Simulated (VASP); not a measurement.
The system is GePd.

```
CELL_PARAMETERS angstrom
0.00000 2.75277 2.75277
2.75277 0.00000 2.75277
2.75277 2.75277 0.00000
ATOMIC_POSITIONS crystal
Ge 0.25000 0.25000 0.25000
Pd 0.00000 0.00000 0.00000
```

The cell was built by a generator and needn't be a form met in nature.

```yaml
Program: VASP 6.6.1
Task: relaxation of cell and atoms
Functional: PBE
Potentials_or_basis: VASP PAW PBE potentials, release 64 (Ge_d, Pd)
Cutoff: 520 eV
k_mesh: 6 × 6 × 6
Occupations: gaussian, width 0.15 eV
Spin: no spin polarisation
```

At the start: pressure 6.9 GPa; volume 20.86 Å³/atom.

Problem. Where does the relaxation end?

Solution. Over 3 steps the energy falls by 32.5 meV/atom and the volume is 22.50 Å³/atom (+7.9 %); space group F-43m (No. 216, to 0.05 Å).

The path:
```
step  energy change (eV)  largest force (eV/Å)  pressure (GPa)  volume (Å³)
   1              0.0000                0.0000            6.89        41.72
   2             -0.0339                0.0000           -4.74        47.38
   3             -0.0651                0.0000           -0.08        45.00
```

Final structure:
```
CELL_PARAMETERS angstrom
0.00000 2.82316 2.82316
2.82316 0.00000 2.82316
2.82316 2.82316 0.00000
ATOMIC_POSITIONS crystal
Ge 0.25000 0.25000 0.25000
Pd 0.00000 0.00000 0.00000
```

Time and hardware: the PBE cell relaxation behind this (2 atoms in its input) needed 7.7 s of wall time on 2 MPI ranks of Intel Xeon Platinum 8488C (Sapphire Rapids). The command was `mpirun -np 2 vasp_std > vasp.out`. The host was shared with other jobs.
